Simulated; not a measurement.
ZnCl₂ (CdCl2 type), relaxed with r2SCAN+rVV10, was run in a PAW code under altered settings. All numbers are computed, without spin polarisation but where a row says otherwise.

```xyz
3
Lattice="1.7677 1.0206 5.8077 -1.7677 1.0206 5.8077 0.0000 -2.0412 5.8077" Properties=species:S:1:pos:R:3 pbc="T T T"
Zn    0.0000    0.0000    0.0000
Cl    0.0000    0.0000    4.4453
Cl    0.0000    0.0000   12.9778
```

The base run's other keys:
```yaml
kpoints:
  mp_grid: { grid: [4, 4, 4] }
hamiltonian:
  xc: hse06
scf:
  occupations: { method: fixed }
  n_extra_bands: 4
```

It takes 14 iterations with 1219 plane waves at 420 eV and 13 k points, and leaves a mean stress of +1.87 GPa. The gap over this mesh is 5.877 eV.

Outcomes, with energy and stress as changes against the base:
```csv
setting,outcome,ΔF (meV/atom),Δ mean stress (GPa),gap on the mesh (eV),iterations
"scf.exx.q_mesh: [3, 3, 3]",refused,–,–,–,–
"PBE hybrid, exx coeff -0.2, omega 0.3 1/Å",refused,–,–,–,–
"PBE hybrid, exx coeff 0.4, unscreened",converged,–,-0.8,8.002,18
scf.mixing.beta: 5.0,refused,–,–,–,–
```
A dash marks a value that wasn't obtained or can't be compared. Stress is positive in compression.

- scf.exx.q_mesh: [3, 3, 3]. The input is refused before any iteration. Error: invalid value for `scf.exx.q_mesh`: must divide elementwise kpoints.mp_grid.grid
- PBE hybrid, exx coeff -0.2, omega 0.3 1/Å. The program doesn't start. Error: invalid value for `hamiltonian.xc.exx.coeff`: must be finite and in (0, 1]; got -0.2
- PBE hybrid, exx coeff 0.4, unscreened. That is 40 % exact exchange, at all ranges, against HSE06's 25 % screened at 0.208 1/Å. The mean stress moves by -0.8 GPa and the gap on the mesh by +2.125 eV (to 8.002). Totals of different functionals aren't comparable.
- scf.mixing.beta: 5.0. It is rejected at once. Error: invalid value for `scf.mixing.beta`: must be finite and in (0, 1]; got 5

The program warns that its thresholds are loose for a hybrid's stress.

The meshes of the hybrids are coarse, so their gaps aren't converged to the digits shown.
